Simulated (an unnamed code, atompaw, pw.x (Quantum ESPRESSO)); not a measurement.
## What a changed setting does to a pw.x run (bcc Au)

Potential: PAW, atompaw 4.2.0.5, PBE; core [Xe] 4f14, reference 5d10 6s1 6p0; waves: 6s (bound): rc 3.00 bohr; 6s channel at 2.2 Ry: rc 3.00 bohr; 6p (bound, empty): rc 3.00 bohr; 6p channel at 4.3 Ry: rc 3.00 bohr; 5d (bound): rc 3.00 bohr; 5d channel at -0.2 Ry: rc 3.00 bohr; local part: bessel scheme, radius 2.25 bohr; core correction: smooth core density matched at 2.94 bohr; augmentation: sinc compensation charge, radius 2.85 bohr; PAW radius 3.00 bohr; waves and projectors: custom polynom vanderbiltortho.

The reference run (k-mesh 14³, cutoffs 40/400 Ry, Fermi–Dirac 0.01 Ry, mixing_beta 0.4, conv_thr 1e-9, no spin) gives 1.96 GPa at 18.006 Å³/atom, where all-electron LAPW gives 0.07 GPa. This run, with its own iteration cap, changes ecutrho/ecutwfc to 3.

```
&control
  calculation='scf', prefix='x', pseudo_dir='./', outdir='./tmp', tstress=.true., disk_io='none'
/
&system
  ibrav=0, nat=1, ntyp=1, ecutwfc=40, ecutrho=120, nbnd=13,
  occupations='smearing', smearing='fd', degauss=0.01
/
&electrons
  conv_thr=1e-09, mixing_beta=0.4, electron_maxstep=60
/
ATOMIC_SPECIES
Au 1.0 Au.UPF
CELL_PARAMETERS angstrom
  -1.65114704 1.65114704 1.65114704
  1.65114704 -1.65114704 1.65114704
  1.65114704 1.65114704 -1.65114704
ATOMIC_POSITIONS crystal
Au 0.0000 0.0000 0.0000
K_POINTS automatic
14 14 14 0 0 0
```

```bash
pw.x < Au.scf.in > Au.scf.out
```

Question: How does the run end?

Answer: It stops with "c_bands: too many bands are not converged".

```
Message from routine set_cutoff:
     ecutrho < 4*ecutwfc, are you sure?
     Message from routine setup:
     using ibrav=0 with symmetry is DISCOURAGED, use correct ibrav instead
     lattice parameter (alat)  =       5.4044  a.u.
     unit-cell volume          =     121.5105 (a.u.)^3
     number of electrons       =        11.00
     number of Kohn-Sham states=           13
     kinetic-energy cutoff     =      40.0000  Ry
     charge density cutoff     =     120.0000  Ry
     scf convergence threshold =      1.0E-09
     Exchange-correlation= SLA PW PBX PBC
     number of k points=   104  Fermi-Dirac smearing, width (Ry)=  0.0100
     iteration #  1     ecut=    40.00 Ry     beta= 0.40
     c_bands:  1 eigenvalues not converged
     c_bands:  3 eigenvalues not converged
     c_bands:  3 eigenvalues not converged
     c_bands:  2 eigenvalues not converged
     c_bands:  1 eigenvalues not converged
     c_bands:  3 eigenvalues not converged
     [... 21 repeated lines left out ...]
     total energy              =    -775.12162168 Ry
     estimated scf accuracy    <       0.04750766 Ry
     iteration #  2     ecut=    40.00 Ry     beta= 0.40
     [... 1 repeated lines left out ...]
     total energy              =    -775.12875143 Ry
     estimated scf accuracy    <       0.00301171 Ry
     iteration #  3     ecut=    40.00 Ry     beta= 0.40
     [... 88 repeated lines left out ...]
     total energy              =    -775.13099537 Ry
     estimated scf accuracy    <       0.00002502 Ry
     iteration #  4     ecut=    40.00 Ry     beta= 0.40
     Error in routine c_bands (1):
     too many bands are not converged
```

The run took about 12 s on one core of a shared host (Intel(R) Xeon(R) Platinum 8259CL CPU @ 2.50GHz, 96 threads, 755 GiB, load 84).

Quantum ESPRESSO was version 7.5.
